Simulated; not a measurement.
# CaO: the cell at several levels of theory

Aim: relax CaO (rocksalt) with PBE, r2SCAN, PBEsol, LDA and HSE06 and see how far the functionals disagree on the cell.

The runs shown are made with an electronic-structure code. PAW datasets, plane waves, zero pressure. No spin polarisation and no zero-point or thermal motion.

### 1 The structure to begin with

This is the cell as the run starts from it, not yet at rest; its lengths are not the crystal's.

It is cubic, Fm-3m (No. 225); conventional cell a = 4.709 Å, 13.05 Å³ an atom. Ca has 6 O at 2.35 Å; O has 6 Ca at 2.35 Å.

Coordinates:

Space group Fm-3m (No. 225). a = 4.709 Å, b = 4.709 Å, c = 4.709 Å, α = 90.00°, β = 90.00°, γ = 90.00°
```tsv
atom	site	symmetry	x	y	z
Ca	4a	m-3m	0.0000	0.0000	0.0000
O	4b	m-3m	0.5000	0.0000	0.0000
```

### 2 Relaxing with PBE

Contents of input.yaml:

```yaml
crystal:
  lattice:
    - [0.0, 2.354428, 2.354428]
    - [2.354428, 0.0, 2.354428]
    - [2.354428, 2.354428, 0.0]
  atoms:
    - { symbol: Ca, position: [0.0, 0.0, 0.0] }
    - { symbol: O, position: [0.5, 0.5, 0.5] }
kpoints:
  mp_grid: { grid: [8, 8, 8] }
hamiltonian:
  xc: pbe
scf:
  occupations: { method: fermi_dirac, width: 0.02 }
relax:
  f_tol: 0.005
  cell: {}
output:
  write_density: true
  write_potential: true
  elf: true
  volumetric_format: npy
```

Command:

```
dft run input.yaml --threads 4 --pin off --max-ram 7372MiB --backend cpu --events-out ev --progress --plain --runs-dir out
```

Further steps of the session: Relaxing with r2SCAN; PBEsol: cell and atoms; Relaxing with LDA; Relaxing with HSE06.

Before running it: what results should come out? Wanted: for each run, a; volume; space group; SCF geometries.

The runs gave:

| level | a (Å) | volume (Å³/atom) | space group | SCF geometries |
| --- | --- | --- | --- | --- |
| PBE | 4.830 | 14.088 | Fm-3m | 7 |
| r2SCAN | 4.795 | 13.782 | Fm-3m | 4 |
| PBEsol | 4.767 | 13.542 | Fm-3m | 7 |
| LDA | 4.708 | 13.044 | Fm-3m | 7 |
| HSE06 | 4.799 | 13.812 | Fm-3m | 3 |

From the start to the first minimum the volume moved by +7.9 %. The volume runs from LDA (least) to PBE (most), a spread of 8.0 %, or 2.6 % in length if all axes shared it alike. A measured a is 4.8105 Å (a printed reference work, textbook); the misses are PBE +0.4 %, r2SCAN -0.3 %, PBEsol -0.9 %, LDA -2.1 %, HSE06 -0.2 %. The calculation is for a static lattice, without the thermal expansion and zero-point motion that a measured cell holds. The meshes differ: PBE 8×8×8, r2SCAN 8×8×8, PBEsol 8×8×8, LDA 8×8×8, HSE06 6×6×6.

**Sources of the measured values.**

From a printed reference work, textbook, for a bulk crystal of CaO: lattice constant a 4.8105 Å.

Wall-clock times with 2 atoms in the input: LDA relaxation, 1.2 s; PBEsol relaxation, 1.3 s; PBE relaxation, 1.4 s; r2SCAN relaxation, 1.8 s; HSE06 relaxation, 8.4 s. They ran on 4 threads of Arm Neoverse V2. The times give a sense of scale, and aren't a controlled comparison. The hosts were shared, and the program was a development build.
